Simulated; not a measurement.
## Is this Ga5Sb2As3 stable against decomposition?

These are results of an electronic-structure code, DFT PBE, scalar-relativistic, plane waves, PAW, not measurements. All cells share a 420 eV cutoff and Γ-centred k meshes spaced at most about 0.3 Å⁻¹ (about 0.25 or finer for metals, 2π included). No spin polarisation.

Formation energies are uncorrected and refer to the elements' standard structures at the same level.

All energies are static (0 K, no zero-point motion). For metals, differences of a few meV/atom aren't resolved. Spin–orbit coupling, which can matter for Sb, is left out. The reference form of As is held partly by dispersion forces, which this level lacks.

The competitors are the elements and 8 reference phases of this chemical system (from databases or known types: Ga2SbAs, Ga3As, Ga3Sb, GaAs, GaSb, GaSb3, GaSbAs2, SbAs), relaxed at the same level; other known phases may be missing.

The candidate was reached from: Sb and As ordered on zinc blende sites.

```xyz
10
Lattice="-2.0996 2.0996 14.8276 2.0996 -2.0996 14.8276 2.0996 2.0996 -14.8276" Properties=species:S:1:pos:R:3 pbc="T T T"
Ga    0.0000    0.0000    0.0000
Ga    0.0000    0.0000   18.0452
Ga    0.0000    0.0000    6.0177
Ga    0.0000    0.0000   23.6374
Ga    0.0000    0.0000   11.6099
Sb    2.0996    0.0000   13.2215
Sb    2.0996    0.0000    1.6061
As    0.0000    2.0996    4.6173
As    2.0996    0.0000    7.4138
As    0.0000    2.0996   10.2103
```

Question: Is it stable, and against what?

Answer: Not stable. Its formation energy is -0.253 eV/atom. The lowest competing mixture at this composition is this:

| phase | space group | source | share of atoms | ΔE_f (eV/atom) |
| --- | --- | --- | --- | --- |
| GaAs | F-43m (No. 216) | COD | 0.6000 | -0.352 |
| GaSb | F-43m (No. 216) | COD | 0.4000 | -0.166 |

The mixture lies at -0.278 eV/atom, and the candidate lies 25 meV/atom above it. The candidate matches no cell in the subsets of the Crystallography Open Database and the Materials Project at hand. That margin is within the range where metastable phases are often made. Whether it is a true minimum wasn't tested by phonons.
